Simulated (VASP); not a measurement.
# SiS2 (P3m1) in VASP: reference runs

How does SiS2 come out in PBE? The cell is run as given.

All numbers are computed with VASP 6.6.1; they aren't measurements. Logs are shortened: lines on timing, memory, paths and dates and some standing lists are left out, and cuts for length are marked.

## (1) The structure

Symmetry: P3m1, No. 156, trigonal system. The conventional cell has a = 4.435 Å, b = 4.435 Å, c = 4.915 Å, α = 90.00°, β = 90.00°, γ = 120.00°. Si (site symmetry 3m) has 3 S at 2.63 Å as nearest neighbours. S (site symmetry 3m) is surrounded by 2 S at 2.33 to 2.59 Å. S (site symmetry 3m) is surrounded by 2 S at 2.33 to 2.59 Å and 3 Si at 2.63 Å.

The cell was built by a generator and needn't be a form met in nature.

## (2) Single point, PBE

INCAR

```
SYSTEM = SiS2
  ALGO = Normal
  EDIFF = 1E-7
  ENCUT = 520
  GGA = PE
  ISIF = 2
  ISMEAR = -1
  LASPH = .True.
  LCHARG = .False.
  LREAL = .False.
  LWAVE = .False.
  NBANDS = 15
  NELM = 80
  PREC = Accurate
  SIGMA = 0.05
```

KPOINTS

```
k-points
0
Gamma
  7 7 6
  0 0 0
```

POSCAR

```
SiS2
1.0
    4.4351326900      0.0000000000      0.0000000000
   -2.2175663400      3.8409375800      0.0000000000
    0.0000000000      0.0000000000      4.9154657200
Si S
1 2
Direct
    0.0000000000      0.0000000000      0.1740305800
    0.6666666700      0.3333333300      0.5799301600
    0.6666666700      0.3333333300      0.0536971800
```

Potentials or basis: VASP PAW PBE potentials, release 64 (Si, S).

Started as:

```sh
cat potpaw_PBE.64/Si/POTCAR potpaw_PBE.64/S/POTCAR > POTCAR
mpirun -np 1 vasp_std > vasp.out
```

OUTCAR:

```text
SYSTEM = SiS2
   EDIFF = 1E-7
   ENCUT = 520
   GGA = PE
   ISIF = 2
   ISMEAR = -1
   LASPH = .True.
   LREAL = .False.
   NELM = 80
   PREC = Accurate

 ion  position               nearest neighbor table
   1  0.000  0.000  0.174-   3 2.63   3 2.63   3 2.63
   2  0.667  0.333  0.580-   3 2.33   3 2.59
   3  0.667  0.333  0.054-   2 2.33   2 2.59   1 2.63   1 2.63   1 2.63

  LATTYP: Found a hexagonal cell.
 ALAT       =     4.4351326900
 C/A-ratio  =     1.1083018398

  Lattice vectors:

 A1 = (   4.4351326900,   0.0000000000,   0.0000000000)
 A2 = (  -2.2175663400,   3.8409375800,   0.0000000000)
 A3 = (   0.0000000000,   0.0000000000,   4.9154657200)

Analysis of symmetry for initial positions (statically):
=====================================================================
 Subroutine PRICEL returns:
 Original cell was already a primitive cell.

 Routine SETGRP: Setting up the symmetry group for a
 hexagonal supercell.

 Subroutine GETGRP returns: Found  6 space group operations
 (whereof  6 operations were pure point group operations)
 out of a pool of 24 trial point group operations.

The static configuration has the point symmetry C_3v.

Analysis of symmetry for dynamics (positions and initial velocities):
=====================================================================
 Subroutine PRICEL returns:
 Original cell was already a primitive cell.

 Routine SETGRP: Setting up the symmetry group for a
 hexagonal supercell.

 Subroutine GETGRP returns: Found  6 space group operations
 (whereof  6 operations were pure point group operations)
 out of a pool of 24 trial point group operations.

The dynamic configuration has the point symmetry C_3v.

 Subroutine INISYM returns: Found  6 space group operations
 (whereof  6 operations are pure point group operations),
 and found     1 'primitive' translations

----------------------------------------------------------------------------------------

                                     Primitive cell

  volume of cell :      83.7353

  direct lattice vectors                    reciprocal lattice vectors
     4.435132690  0.000000000  0.000000000     0.225472397  0.130176549  0.000000000
    -2.217566340  3.840937580  0.000000000     0.000000000  0.260353098  0.000000000
     0.000000000  0.000000000  4.915465720     0.000000000  0.000000000  0.203439523

  length of vectors
     4.435132690  4.435132689  4.915465720     0.260353098  0.260353098  0.203439523

  position of ions in fractional coordinates (direct lattice)
     0.000000000  0.000000000  0.174030580
     0.666666670  0.333333330  0.579930160
     0.666666670  0.333333330  0.053697180

  ion indices of the primitive-cell ions
   primitive index   ion index
                 1           1
                 2           2
                 3           3

----------------------------------------------------------------------------------------

 KPOINTS: k-points

Automatic generation of k-mesh.
 Grid dimensions read from file:
 generate k-points for:    7    7    6

 Generating k-lattice:

  Cartesian coordinates                     Fractional coordinates (reciprocal lattice)
     0.032210342  0.018596650  0.000000000     0.142857143  0.000000000  0.000000000
     0.000000000  0.037193300  0.000000000     0.000000000  0.142857143  0.000000000
     0.000000000  0.000000000  0.033906587     0.000000000  0.000000000  0.166666667

  Length of vectors
     0.037193300  0.037193300  0.033906587

  Shift w.r.t. Gamma in fractional coordinates (k-lattice)
     0.000000000  0.000000000  0.000000000

 Subroutine IBZKPT returns following result:
 ===========================================

 Found     40 irreducible k-points:

 Following reciprocal coordinates:
            Coordinates               Weight
  0.000000  0.000000  0.000000      1.000000
  0.142857 -0.000000  0.000000      6.000000
  0.285714 -0.000000  0.000000      6.000000
  0.428571 -0.000000  0.000000      6.000000
  0.142857  0.142857  0.000000      6.000000
  0.285714  0.142857  0.000000     12.000000
[... 16 lines left out ...]
  0.000000  0.142857  0.333333      6.000000
  0.285714 -0.000000  0.333333      6.000000
 [... further k-points ...]
   k-points           NKPTS =     40   k-points in BZ     NKDIM =     40   number of bands    NBANDS=     15
   number of dos      NEDOS =    301   number of ions     NIONS =      3
   total plane-waves  NPLWV =  51840
   dimension x,y,z NGX =    36 NGY =   36 NGZ =   40
   dimension x,y,z NGXF=    72 NGYF=   72 NGZF=   80
   ions per type =               1   2
   NGX,Y,Z   is equivalent  to a cutoff of  13.49, 13.49, 13.53 a.u.
   NGXF,Y,Z  is equivalent  to a cutoff of  26.99, 26.99, 27.06 a.u.
 SYSTEM =  SiS2
   PREC   = accura    normal or accurate (medium, high low for compatibility)
   ISTART =      0    job   : 0-new  1-cont  2-samecut
   ICHARG =      2    charge: 1-file 2-atom 10-const
   ISPIN  =      1    spin polarized calculation?
   LNONCOLLINEAR =      F non collinear calculations
   LSORBIT =      F    spin-orbit coupling
   LASPH  =      T    aspherical Exc in radial PAW
   ENCUT  =  520.0 eV  38.22 Ry    6.18 a.u.   8.25  8.25  9.14*2*pi/ulx,y,z
   NELM   =     80;   NELMIN=  2; NELMDL= -5     # of ELM steps
   EDIFF  = 0.1E-06   stopping-criterion for ELM
   LREAL  =      F    real-space projection
   EDIFFG = 0.1E-05   stopping-criterion for IOM
   NSW    =      0    number of steps for IOM
   IBRION =     -1    ionic relax: 0-MD 1-quasi-New 2-CG
   NFREE  =      0    steps in history (QN), initial steepest desc. (CG)
   ISIF   =      2    stress and relaxation
   ISYM   =      2    0-nonsym 1-usesym 2-fastsym
   POTIM  = 0.5000    time-step for ionic-motion
   TEBEG  =    0.0;   TEEND  =   0.0 temperature during run
   PSTRESS=    0.0 pullay stress
   NELECT =      16.0000    total number of electrons
   NUPDOWN=      -1.0000    fix difference up-down
   EMIN   =  10.00;   EMAX   =-10.00  energy-range for DOS
   EFERMI =   0.00;   METHOD = LEGACY
   ISMEAR =    -1;   SIGMA  =   0.05  broadening in eV -4-tet -1-fermi 0-gaus
   EFERMI_NEDOS =   21; number of points for ismear=-14 and -15
   IALGO  =     38    algorithm
   IMIX   =      4    mixing-type and parameters
     AMIX     =   0.40;   BMIX     =  1.00
     AMIX_MAG =   1.60;   BMIX_MAG =  1.00
  volume/ion in A,a.u.               =      27.91       188.36
  Fermi-wavevector in a.u.,A,eV,Ry     =   0.942928  1.781876 12.097126  0.889114
  Thomas-Fermi vector in A             =   2.070586
   LORBIT       =      0    0 simple, 1 ext, 2 COOP (PROOUT), +10 PAW based schemes
   GGA     = PE    functional components
[... 5 lines left out ...]
 non-spin polarized calculation
  energy-cutoff  :      520.00
  volume of cell :       83.74
 maximum number of plane-waves:      2272
 NGX is ok and might be reduce to    36
   NGX = 17   NGY = 17   NGZ = 19

 number of electron      15.9999998 magnetization

 Free energy of the ion-electron system (eV)
  ---------------------------------------------------
  ext. energy  EPLUGINS =         0.00000000
  ---------------------------------------------------
  free energy    TOTEN  =       -11.74785360 eV

  energy without entropy =      -11.73280377  energy(sigma->0) =      -11.74032869

 E-fermi :   2.0483     XC(G=0):  -8.0724

 val. band max:        2.0297531764   @ k =   0.4286   0.1429   0.5000
 cond. band min:       2.0581627752   @ k =   0.4286  -0.0000   0.0000
 fundamental gap:      0.0284095988
 Fermi energy:         2.0482594554

 k-point     1 :       0.0000    0.0000    0.0000
  band No.  band energies     occupation
      1     -12.1721      2.00000
      2      -7.9542      2.00000
      3      -4.4640      2.00000
      4      -2.2040      2.00000
      5      -1.5534      2.00000
      6      -1.5534      2.00000
      7       2.2293      0.05210
      8       2.2293      0.05210
      9       3.8922      0.00000
     10       3.8922      0.00000
     11       3.9589      0.00000
     12       7.3361      0.00000
     13       7.9813      0.00000
     14       9.1700      0.00000
     15       9.1700      0.00000

 k-point     2 :       0.1429   -0.0000    0.0000
  band No.  band energies     occupation
      1     -12.1190      2.00000
      2      -7.9211      2.00000
      3      -4.5388      2.00000
      4      -3.0749      2.00000
      5      -1.6730      2.00000
      6      -0.5964      2.00000
      7       1.9431      1.78253
      8       2.1986      0.09415
      9       3.5813      0.00000
     10       4.2064      0.00000
     11       4.2374      0.00000
     12       7.3638      0.00000
     13       8.3726      0.00000
     14       9.0054      0.00000
     15       9.0336      0.00000

 k-point     3 :       0.2857   -0.0000    0.0000
  band No.  band energies     occupation
      1     -11.9930      2.00000
      2      -7.8397      2.00000
      3      -4.9265      2.00000
      4      -3.6208      2.00000
      5      -1.9098      2.00000
      6       0.1467      2.00000
      7       1.4381      1.99999
      8       2.1218      0.37360
      9       3.4480      0.00000
     10       4.5657      0.00000
     11       5.0531      0.00000
     12       7.4008      0.00000
     13       8.4988      0.00000
     14       8.9454      0.00000
     15       9.5695      0.00000
[... 343 lines left out ...]
 k-point    23 :       0.0000    0.1429    0.3333
  band No.  band energies     occupation
      1     -11.6821      2.00000
      2      -9.3597      2.00000
      3      -3.6628      2.00000
      4      -1.4125      2.00000
      5      -1.3411      2.00000
      6      -0.3323      2.00000
      7       1.1011      2.00000
      8       1.3852      2.00000
      9       3.0251      0.00000
     10       4.0138      0.00000
     11       4.3999      0.00000
     12       4.4690      0.00000
     13       9.1332      0.00000
     14      10.1182      0.00000
     15      10.4215      0.00000

 k-point    24 :       0.2857   -0.0000    0.3333
  band No.  band energies     occupation
      1     -11.5511      2.00000
      2      -9.2659      2.00000
      3      -4.6061      2.00000
      4      -1.6539      2.00000
      5      -1.2648      2.00000
      6      -0.1269      2.00000
      7       0.9438      2.00000
      8       1.2759      2.00000
      9       3.4299      0.00000
     10       4.2392      0.00000
     11       4.6279      0.00000
     12       5.3719      0.00000
     13       8.6388      0.00000
     14      10.2330      0.00000
     15      10.4433      0.00000

 [... further k-points ...]

------------------------ aborting loop because EDIFF is reached ----------------------------------------

  FORCE on cell =-STRESS in cart. coord.  units (eV):
  Direction    XX          YY          ZZ          XY          YZ          ZX
  --------------------------------------------------------------------------------------
  -------------------------------------------------------------------------------------
  Total       -3.0092255     -3.0092255     -2.7412042     -0.0000000      0.0000000     -0.0000000
  in kB      -57.5780260    -57.5780261    -52.4497506     -0.0000001      0.0000000     -0.0000000
  external PRESSURE =     -55.8686009 kB  Pullay stress =       0.0000000 kB

 VOLUME and BASIS-vectors are now :
 -----------------------------------------------------------------------------
  energy-cutoff  :      520.00
  volume of cell :       83.74
      direct lattice vectors                 reciprocal lattice vectors
     4.435132690  0.000000000  0.000000000     0.225472397  0.130176549  0.000000000
    -2.217566340  3.840937580  0.000000000     0.000000000  0.260353098  0.000000000
     0.000000000  0.000000000  4.915465720     0.000000000  0.000000000  0.203439523

 POSITION                                       TOTAL-FORCE (eV/Angst)
 -----------------------------------------------------------------------------------
      0.00000      0.00000      0.85544         0.000000     -0.000000      0.919441
      2.21757      1.28031      2.85063        -0.000000      0.000000     -0.278285
      2.21757      1.28031      0.26395         0.000000      0.000000     -0.641157
 -----------------------------------------------------------------------------------
    total drift:                               -0.000028      0.000016     -0.000036

  FREE ENERGIE OF THE ION-ELECTRON SYSTEM (eV)
  ---------------------------------------------------
  free  energy   TOTEN  =       -11.7478535998 eV

  energy  without entropy=      -11.7328037718  energy(sigma->0) =      -11.74032869
```

Wall time 31 s (1 thread of AMD EPYC 9R45 (Zen 5), shared host); peak memory 0.19 GiB.

Results:

* Free energy: -11.7479 eV
* Pressure: -5.6 GPa
* Largest force: 0.919 eV/Å
* Band gap on the k mesh: none (metal or under the smearing width)

Forces in eV/Å, atoms in the order of the input:
```
Si   0.000  0.000  0.919
S    0.000  0.000 -0.278
S    0.000  0.000 -0.641
```
